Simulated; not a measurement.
# How the conductance of ZrC/MoSe2/ZrC changes with thickness, part 2 of 6

Aim: the conductance of ZrC/MoSe2/ZrC junctions as the barrier thickens. Both electrodes are ZrC rock salt(111); the barrier is MoSe2 3R layers (two layers in the relaxed core). In the first transport cell, after relaxation, the nearest pair of electrode and barrier is Zr–Se at 2.77 Å, along the normal, at the lower face and Zr–Se at 2.77 Å, along the normal, at the upper one. All share a net of side 3.33 Å, which strains the lower electrode by +0.0 % and the barrier by +0.9 %, against typed lattice constants near PBE's. The first steps treat the bulk electrodes alone.

PBE+D3(BJ) DFT, plane waves, PAW files (the session's first sound run).

So far: The starting structure; The strained electrode.

### 3. Relaxation

System of this step: ZrC/MoSe2/ZrC. The cell holds 14 atoms: 4 C, 4 Zr, 4 Se and 2 Mo. Its edges and angles: a = 3.330 Å, b = 3.330 Å, c = 39.765 Å, α = 90.0°, β = 90.0°, γ = 120.0°. Vacuum lies along c.

The starting distances are typed guesses, too rough for a quantity that is exponential in distance. A short slab in vacuum serves: only the barrier and the layers next to it are taken over, and later cells can add or drop layers in the barrier's middle. The dipole correction removes the field that unlike faces would set up across the vacuum. Dispersion is added because the sheets are held by van der Waals forces.

File input.yaml:

```yaml
crystal:
  lattice:
    - [3.33, 0.0, 0.0]
    - [-1.665, 2.8838645946, 0.0]
    - [0.0, 0.0, 39.7654368924]
  atoms:
    - { symbol: C, position: [0.0, 0.0, 0.2011797336] }
    - { symbol: Zr, position: [0.33333333, 0.66666667, 0.235375134] }
    - { symbol: C, position: [0.66666667, 0.33333333, 0.2695705344] }
    - { symbol: Zr, position: [0.0, 0.0, 0.3037659349] }
    - { symbol: Se, position: [0.0, 0.0, 0.3766935883] }
    - { symbol: Mo, position: [0.66666667, 0.33333333, 0.4186898577] }
    - { symbol: Se, position: [0.0, 0.0, 0.4606861271] }
    - { symbol: Se, position: [0.66666667, 0.33333333, 0.5393138729] }
    - { symbol: Mo, position: [0.33333333, 0.66666667, 0.5813101423] }
    - { symbol: Se, position: [0.66666667, 0.33333333, 0.6233064117] }
    - { symbol: Zr, position: [0.66666667, 0.33333333, 0.6962340651] }
    - { symbol: C, position: [0.0, 0.0, 0.7304294656] }
    - { symbol: Zr, position: [0.33333333, 0.66666667, 0.764624866] }
    - { symbol: C, position: [0.66666667, 0.33333333, 0.7988202664] }
kpoints:
  mp_grid: { grid: [8, 8, 1] }
scf:
  occupations: { method: fermi_dirac, width: 0.1 }
  max_iter: 150
hamiltonian:
  xc: pbe
  dispersion: d3bj
efield:
  axis: 3
  dipole_correction: true
relax:
  f_tol: 0.04
  max_steps: 60
output:
  forces: true
```

On the command line:

```console
dft run input.yaml --threads 4 --pin off --max-ram 10240MiB --backend cpu --events-out ev --progress --plain --runs-dir out
```

Numbers of over 12 decimals in the logs are rounded to 6 here.

The log of the run:

```text
[...]
Crystal: 14 atoms, lattice volume = 381.878 Å³
Basis set: ecut = 420 eV, 7609 PW (Γ), exchange–correlation on 48×48×540 points (8 copies of the dense FFT grid, shifted against one another)
Bands: 94, of which v1, the nominal top of the filled ones, is band 78 counted from 1 (77 counted from 0)
Symmetry: 6 space group operations
[...]
k-points: 10 of 64 (time reversal used)
[...]
SCF iter   1: F=—  HF=-49532.698979 eV  |F-HF|=—  |Δ(HF+E_count)|=         —  Δρ=7.02e-3  dr2=2.03e0  ethr=1.77e-3  p=0.001 e·Å  D=6.58e-4 V/Å  ΔV_dip=-0.03 eV  dr2_dipole=4.55e-1  V_vac-E_F(+/−)=7.30/7.33 eV  ⟨swp⟩=7.7  Hψ=3872  notcnv=0
efield: sawtooth ramp at fractional position 0.9500 (placed from the atoms, in the widest stretch of the axis that holds none; the zero of the levels goes with the place), width 0.1000; the density the first Hamiltonian is built on has a dipole p = 0.001 e·Å; the dipole correction subtracts the counter field D = 6.58e-4 V/Å, which shifts the + side's vacuum level by -0.03 eV against the − side's; the planar-averaged density in the ramp window peaks in size at 9.8e-5 e/Å³
[...]
SCF iter   2: F=—  HF=-49532.681828 eV  |F-HF|=—  |Δ(HF+E_count)|=   1.72e-2  Δρ=5.91e-3  dr2=9.54e-1  ethr=1.30e-3  p=0.001 e·Å  D=7.03e-4 V/Å  ΔV_dip=-0.03 eV  dr2_dipole=3.74e-3  V_vac-E_F(+/−)=6.79/6.82 eV  ⟨swp⟩=2.7  Hψ=1398  notcnv=0  defer=4
[...]
SCF iter   8: F=-49532.604558 eV  HF=-49532.604569 eV  |F-HF|=1.15e-5  |Δ(HF+E_count)|=   2.51e-5  Δρ=3.18e-5  dr2=1.33e-5  ethr=2.56e-8  p=0.001 e·Å  D=4.12e-4 V/Å  ΔV_dip=-0.02 eV  dr2_dipole=3.60e-6  V_vac-E_F(+/−)=6.77/6.79 eV  ⟨swp⟩=4.5  Hψ=3023  notcnv=0
SCF 1 converged in 8 iterations: F = -49532.604558 eV  dr2 = 1.33e-5
[...]
relax step   1: F+E_penalty+E_count = -49532.60455804 eV  Δ(F+E_penalty+E_count) = +0.000e0 eV  max|allowed force component| = 1.773e0 eV/Å  Δτ_max = 0.0000 Å  (8 SCF iters, dr2 threshold 4.00e-5 eV, accepted)
[...]
SCF iter   1: F=—  HF=-49534.282547 eV  |F-HF|=—  |Δ(HF+E_count)|=         —  Δρ=2.71e-2  dr2=4.52e1  ethr=3.10e-3  p=0.001 e·Å  D=4.12e-4 V/Å  ΔV_dip=-0.02 eV  dr2_dipole=2.03e-3  V_vac-E_F(+/−)=7.11/7.12 eV  ⟨swp⟩=3.7  Hψ=1892  notcnv=0
efield: sawtooth ramp at fractional position 0.9500 (handed on by an earlier solve), width 0.1000; the density the first Hamiltonian is built on has a dipole p = 0.001 e·Å; the dipole correction subtracts the counter field D = 4.12e-4 V/Å, which shifts the + side's vacuum level by -0.02 eV against the − side's; the planar-averaged density in the ramp window peaks in size at 1.3e-5 e/Å³
[...]
SCF iter   2: F=—  HF=-49534.360861 eV  |F-HF|=—  |Δ(HF+E_count)|=   7.83e-2  Δρ=2.74e-2  dr2=7.96e1  ethr=3.10e-3  p=-0.002 e·Å  D=-1.05e-3 V/Å  ΔV_dip=0.04 eV  dr2_dipole=1.50e-3  V_vac-E_F(+/−)=7.12/7.08 eV  ⟨swp⟩=2.5  Hψ=1531  notcnv=0  defer=7
[...]
SCF iter   8: F=-49533.581883 eV  HF=-49533.581923 eV  |F-HF|=4.00e-5  |Δ(HF+E_count)|=   6.82e-6  Δρ=6.24e-5  dr2=4.84e-5  ethr=6.41e-8  p=0.001 e·Å  D=2.76e-4 V/Å  ΔV_dip=-0.01 eV  dr2_dipole=3.49e-6  V_vac-E_F(+/−)=6.74/6.75 eV  ⟨swp⟩=3.2  Hψ=3603  notcnv=0
SCF 2 converged in 8 iterations: F = -49533.581883 eV  dr2 = 4.84e-5
[...]
relax step   2: F+E_penalty+E_count = -49533.58188273 eV  Δ(F+E_penalty+E_count) = -9.773e-1 eV  max|allowed force component| = 1.547e0 eV/Å  Δτ_max = 0.1945 Å  (8 SCF iters, dr2 threshold 1.00e-4 eV, accepted)
SCF iter   1: F=—  HF=-49535.734336 eV  |F-HF|=—  |Δ(HF+E_count)|=         —  Δρ=3.31e-2  dr2=3.19e1  ethr=3.10e-3  p=0.001 e·Å  D=2.76e-4 V/Å  ΔV_dip=-0.01 eV  dr2_dipole=4.25e-3  V_vac-E_F(+/−)=7.02/7.03 eV  ⟨swp⟩=5.9  Hψ=2613  notcnv=0
[...]
SCF iter   9: F=-49534.472428 eV  HF=-49534.472449 eV  |F-HF|=2.14e-5  |Δ(HF+E_count)|=   7.57e-7  Δρ=2.72e-5  dr2=2.28e-5  ethr=6.41e-8  p=-0.001 e·Å  D=-3.93e-4 V/Å  ΔV_dip=0.02 eV  dr2_dipole=5.41e-7  V_vac-E_F(+/−)=6.06/6.05 eV  ⟨swp⟩=3.0  Hψ=3068  notcnv=0
SCF 3 converged in 9 iterations: F = -49534.472428 eV  dr2 = 2.28e-5
relax step   3: F+E_penalty+E_count = -49534.47242775 eV  Δ(F+E_penalty+E_count) = -8.905e-1 eV  max|allowed force component| = 6.851e-1 eV/Å  Δτ_max = 0.1949 Å  (9 SCF iters, dr2 threshold 1.00e-4 eV, accepted)
[...]
relax step   4: F+E_penalty+E_count = -49534.53752287 eV  Δ(F+E_penalty+E_count) = -6.510e-2 eV  max|allowed force component| = 7.418e-1 eV/Å  Δτ_max = 0.1930 Å  (7 SCF iters, dr2 threshold 9.20e-5 eV, accepted)
[...]
relax step   5: F+E_penalty+E_count = -49534.60036597 eV  Δ(F+E_penalty+E_count) = -6.284e-2 eV  max|allowed force component| = 3.493e-1 eV/Å  Δτ_max = 0.1797 Å  (7 SCF iters, dr2 threshold 1.00e-4 eV, accepted)
[...]
relax step   6: F+E_penalty+E_count = -49534.63255150 eV  Δ(F+E_penalty+E_count) = -3.219e-2 eV  max|allowed force component| = 1.332e-1 eV/Å  Δτ_max = 0.1922 Å  (7 SCF iters, dr2 threshold 2.71e-5 eV, accepted)
[...]
relax step   7: F+E_penalty+E_count = -49534.63511825 eV  Δ(F+E_penalty+E_count) = -2.567e-3 eV  max|allowed force component| = 2.094e-2 eV/Å  Δτ_max = 0.0298 Å  (6 SCF iters, dr2 threshold 2.58e-6 eV, accepted)
[...]
SCF iter   4: F=-49534.635119 eV  HF=-49534.635119 eV  |F-HF|=1.80e-8  |Δ(HF+E_count)|=   1.10e-7  Δρ=1.08e-6  dr2=1.22e-8  ethr=6.41e-11  p=-0.001 e·Å  D=-5.17e-4 V/Å  ΔV_dip=0.02 eV  dr2_dipole=1.22e-10  V_vac-E_F(+/−)=6.05/6.03 eV  ⟨swp⟩=4.4  Hψ=2859  notcnv=0
SCF 8 converged in 4 iterations: F = -49534.635119 eV  dr2 = 1.22e-8
relax step   8: F+E_penalty+E_count = -49534.63511944 eV  Δ(F+E_penalty+E_count) = -1.191e-6 eV  max|allowed force component| = 2.065e-2 eV/Å  Δτ_max = 0.0000 Å  (4 SCF iters, accepted)
SCF converged after 4 iterations
Free energy (F): -49534.635119 eV
[...]
Internal energy: -49534.351255 eV  (E = F + TS)
E sigma→0 (E₀):  -49534.493187 eV
Entropy (-TS):   -0.283864 eV (-20.276 meV/atom)
Fermi energy:    5.844115 eV
Dipole field:    D = -0.000506 V/Å  (p = -0.001068 e·Å, saw-weighted, corrected)
Work function:   Φ+ = 6.0523 eV   Φ− = 6.0321 eV
Levels:          The Fermi level and band energies are counted from a zero that moves with the ramp; work functions are not
[...]
--- Forces (eV/Å), atoms counted from 1 ---
  atom   1  C     -0.00000000    -0.00000000    -0.00938414
  atom   2  Zr     0.00000000     0.00000000     0.01881755
  atom   3  C     -0.00000000    -0.00000000    -0.00470730
  atom   4  Zr     0.00000000     0.00000000     0.00099400
  atom   5  Se    -0.00000000    -0.00000000     0.00743374
  atom   6  Mo    -0.00000000    -0.00000000     0.00028797
  atom   7  Se    -0.00000000    -0.00000000     0.00136550
  atom   8  Se    -0.00000000    -0.00000000    -0.00237546
  atom   9  Mo    -0.00000000    -0.00000000     0.00164282
  atom  10  Se    -0.00000000    -0.00000000    -0.00850883
  atom  11  Zr    -0.00000000    -0.00000000    -0.02065390
  atom  12  C      0.00000000     0.00000000     0.00219873
  atom  13  Zr    -0.00000000    -0.00000000     0.00275391
  atom  14  C      0.00000000     0.00000000     0.01010409
  max |Σ_I F_I| component: 3.13e-5 eV/Å
--- Relaxed structure (8 steps of the walk, 8 accepted, 0 SCFs on fresh bases) ---
  F+E_penalty+E_count = -49534.63511944 eV   max|allowed force component| = 2.065e-2 eV/Å
  atoms:
    - { symbol: C, position: [3.353644742043302e-17, -3.436404601999725e-17, 0.221206] }
    - { symbol: Zr, position: [0.333333, 0.666667, 0.241550] }
    - { symbol: C, position: [0.666667, 0.333333, 0.285042] }
    - { symbol: Zr, position: [1.4099295595861313e-17, -3.4364046019997395e-17, 0.309131] }
    - { symbol: Se, position: [9.811138724323056e-18, -3.436404601999737e-17, 0.378824] }
    - { symbol: Mo, position: [0.666667, 0.333333, 0.421008] }
    - { symbol: Se, position: [9.616496969291458e-18, -3.4364046019997376e-17, 0.462670] }
    - { symbol: Se, position: [0.666667, 0.333333, 0.537273] }
    - { symbol: Mo, position: [0.333333, 0.666667, 0.578911] }
    - { symbol: Se, position: [0.666667, 0.333333, 0.621139] }
    - { symbol: Zr, position: [0.666667, 0.333333, 0.690887] }
    - { symbol: C, position: [-1.341459228439572e-17, -3.436404601999669e-17, 0.715042] }
    - { symbol: Zr, position: [0.333333, 0.666667, 0.758488] }
    - { symbol: C, position: [0.666667, 0.333333, 0.778830] }
```

Run time: 63 s. Hardware: 4 threads of Arm Neoverse V1, shared host; peak memory 1.2 GiB; 4.1 min of CPU time.

Relaxation path:

```csv
step,energy less that of the first step (eV),largest force component (eV/Å)
1,0.0000,1.7729
2,-0.9773,1.5470
3,-1.8679,0.6851
4,-1.9330,0.7418
5,-1.9958,0.3493
6,-2.0280,0.1332
7,-2.0306,0.0209
8,-2.0306,0.0207
```

Forces are held to the 6 operations that the run works with; a distortion that breaks them can't arise in this run.

The atoms that moved most (Å):

```csv
atom,dx,dy,dz,length
C1,0.000,0.000,0.796,0.796
C14,0.000,0.000,-0.795,0.795
C3,0.000,0.000,0.615,0.615
C12,0.000,0.000,-0.612,0.612
Zr2,0.000,0.000,0.246,0.246
Zr13,0.000,0.000,-0.244,0.244
Zr4,0.000,0.000,0.213,0.213
Zr11,0.000,0.000,-0.213,0.213
```

Numbers from this step:

- free energy: -49534.6351 eV
- Fermi energy: 5.844 eV
- work function, upper face: 6.052 eV
- work function, lower face: 6.032 eV
- dipole moment: -0.001068 e·Å
- dipole field: -5.06e-4 V/Å

The largest force component on a free atom ends at 0.021 eV/Å. The work functions of the outer faces are 6.03 and 6.05 eV.

(Continued in part 3 of 6.)

[Logs are printed without paths, hosts, clocks, repeated set-up lines and the standing remarks that a program may print on its own settings, such as how far it seeks lower states.]

[Hosts, paths, dates, database ids (printed as entryN), source tags and the programs' standing remarks are cut or masked in the printed files.]
